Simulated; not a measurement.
# Charge transition levels of F started in the widest void in cubic perovskite KTaO3

Supercell of 41 atoms (a = 7.971 Å, b = 7.971 Å, c = 7.971 Å, α = 90.00°, β = 90.00°, γ = 90.00°), the single k point (¼, ¼, ¼) without its symmetry partners, the program with PAW and plane waves, without spin–orbit coupling. Each charge state was relaxed with PBEsol; where several starts ran, each row takes the lowest. The valence top and gap of the host come from its small cell on a dense mesh, lined up by the mean potential. Energies hold the monopole and alignment terms (assumed dielectric constant 200) and put the Fermi level at the host's valence top.

PBEsol (host gap 2.13 eV):

```csv
charge,energy less that of q = +1 (eV),moment (μB),nearest atoms to the placed atom or the middle of the vacant sites (Å)
+1*,0.000,0 (no spin),"Ta 1.99, O 2.00, O 2.00, K 2.38, K 2.39, O 2.68"
0,0.300,1.0,"Ta 2.00, O 2.08, O 2.09, K 2.34, K 2.34, O 2.61"
−1,1.204,0 (no spin),"Ta 2.12, O 2.15, O 2.29, K 2.33, O 2.33, K 2.33"
```

Problem. Where do the PBEsol transition levels lie? A level (q/q′) is [E(q′) − E(q)]/(q − q′).

Solution. Among the charges computed, from the valence top: (+1/0) at 0.30 eV (with a starred state); (0/−1) at 0.90 eV.

* the charge sits partly or wholly in a band of the host, so this cell can't place a level with this state, and a match or miss with it says little.

Semilocal functionals tend to spread a hole or an electron that a hybrid traps.

Each state relaxed from few starts and may have missed a lower structure; the nearest atoms show where the structure changes with the charge.

The ideal cubic host may itself distort around the defect, which enters these energies.

The supported result is an acceptor level, (0/−1) at 0.90 eV, somewhat below the middle of the PBEsol gap. With the Fermi level above it, interstitial fluorine takes up an electron and is favoured as −1 over neutral, so it would compensate donors in n-type material, whereas fluorine on an oxygen site is itself a donor. The driving force is fluorine's high electronegativity and the closed 2p shell of fluoride. Because F 2p states normally lie below O 2p, the hole of the neutral state probably sits largely on neighbouring oxygen, in a state raised into the gap by F–O antibonding repulsion. Filling that state would fit the lengthening of the shortest Ta contact from 2.00 to 2.12 Å and of the nearest O contact from 2.08 to 2.15 Å. The O contacts are far too long for ordinary F–O single bonds. Without formation energies, the preference between interstitial and substitutional fluorine remains open.

Wall times: PBEsol single point (7 runs), 0.3 to 7.3 s each on 7 to 8 threads, plus one NVIDIA GB300 GPU for 3 of the runs; PBEsol relaxation (3 runs, 41 atoms), 12 to 34 s each on 7 to 8 threads, plus one NVIDIA GB200 GPU for 2 of the runs. They ran on 7 to 8 threads of Arm Neoverse V2 (where recorded), plus one NVIDIA GB200 or GB300 GPU for 5 of the runs. Launch command of the longest: `dft run in.yaml --threads 7 --pin off --max-ram 13300MiB --runs-dir r --events-out ev --progress --plain`. This isn't a like-for-like benchmark. Some machines were shared with other jobs. The program was a development build.
